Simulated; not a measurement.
# Al2GaN3: the band gap up the ladder of functionals

One table from this session's results is given with a row withheld; the runs are named, their logs left out.

The runs shown are made with an electronic-structure code. PAW datasets, plane waves. (Calculated; spin-unpolarised; the phase may be known or hypothetical.)

### The system as given

The cell was relaxed beforehand with r2SCAN.

The symmetry is I-4m2 (No. 119, tetragonal); conventional cell a = 3.123 Å, c = 13.209 Å, 10.74 Å³ an atom. Near Al stand 4 N at 1.89–1.90 Å; near N stand 4 Al at 1.90 Å; near N stand 2 Al at 1.89 Å and 2 Ga at 1.94 Å; near Ga stand 4 N at 1.94 Å.

As a file:

```
CELL_PARAMETERS angstrom
-1.56152 1.56152 6.60450
1.56152 -1.56152 6.60450
1.56152 1.56152 -6.60450
ATOMIC_POSITIONS crystal
Al 0.83160 0.83160 0.00000
N 0.25000 0.75000 0.50000
Al 0.16840 0.16840 0.00000
N 0.58775 0.08775 0.50000
Ga 0.50000 0.50000 0.00000
N 0.91225 0.41225 0.50000
```

The first run:

Contents of input.yaml:

```yaml
crystal:
  lattice:
    - [-1.5615200361, 1.5615200361, 6.6045035636]
    - [1.5615200361, -1.5615200361, 6.6045035636]
    - [1.5615200361, 1.5615200361, -6.6045035636]
  atoms:
    - { symbol: Al, position: [0.831598488, 0.831598488, 0.0] }
    - { symbol: "N", position: [0.25, 0.75, 0.5] }
    - { symbol: Al, position: [0.168401512, 0.168401512, 0.0] }
    - { symbol: "N", position: [0.5877499498, 0.0877499498, 0.5] }
    - { symbol: Ga, position: [0.5, 0.5, 0.0] }
    - { symbol: "N", position: [0.9122500502, 0.4122500502, 0.5] }
kpoints:
  mp_grid: { grid: [12, 12, 12] }
  band_path:
    path:
      - [[0.0, 0.0, 0.0], [7.493814061523e-18, -7.493814061523e-18, 0.5], [0.25, 0.25, 0.25], [6.24534047907e-17, 0.5, -6.24534047907e-17], [0.0, 0.0, 0.0], [0.5, 0.5, -0.5], [0.2639750951396, 0.7360249048604, -0.2639750951396]]
      - [[-0.2639750951396, 0.2639750951396, 0.2639750951396], [0.0, 0.0, 0.0]]
      - [[7.493814061523e-18, -7.493814061523e-18, 0.5], [-0.02795019027914, 0.02795019027914, 0.5]]
      - [[0.5, 0.5, -0.02795019027914], [0.5, 0.5, -0.5]]
    npoints: 10
hamiltonian:
  xc: pbe
scf:
  occupations: { method: fermi_dirac, width: 0.02 }
  n_extra_bands: 5
output:
  forces: true
  stress: true
  eigenvalues: true
```

Launch:

```sh
$ dft run input.yaml --threads 4 --pin off --max-ram 6451MiB --backend cpu --events-out ev --progress --plain --runs-dir out
```

Steps of the session up to this table: PBE band path; r2SCAN; HSE06; PBE+SOC at the same geometry; PBE0 at the same geometry.

One table of the session follows, with a row left open; its other results are not shown here.

```
  level  gap (eV)
    PBE      3.23
 r2SCAN      3.78
  HSE06         ?
PBE+SOC      3.22
   PBE0      5.19
```

Estimate the missing values for HSE06.

As computed: gap (eV): 4.46. In the column «gap (eV)» it lies between r2SCAN (3.78) and PBE0 (5.19).

Meshes: PBE 12×12×12, r2SCAN 12×12×12, HSE06 6×6×6, PBE+SOC 12×12×12, PBE0 6×6×6

Against HSE06, PBE is short by 1.23 eV, at 72 % of it, and r2SCAN 85 %. PBE0 lies 0.73 eV above HSE06, which differs from it by screening the long-range exchange. The levels disagree on whether the gap is direct.

Caveats from the session: Warnings in the runs' records: stress scf threshold loose, stress exchange threshold loose.

Time and hardware: 5 timed runs behind this (inputs of 6 atoms) took 8.7 s to 2 min of wall time each (median 41 s), on 4 threads of Arm Neoverse V2. Of these: PBE band structure, 8.7 s; r2SCAN single point, 16 s; PBE0 single point, 1.9 min; HSE06 single point, 2 min. This isn't a like-for-like benchmark. The hosts were shared, so the times are rough. The program was a development build.
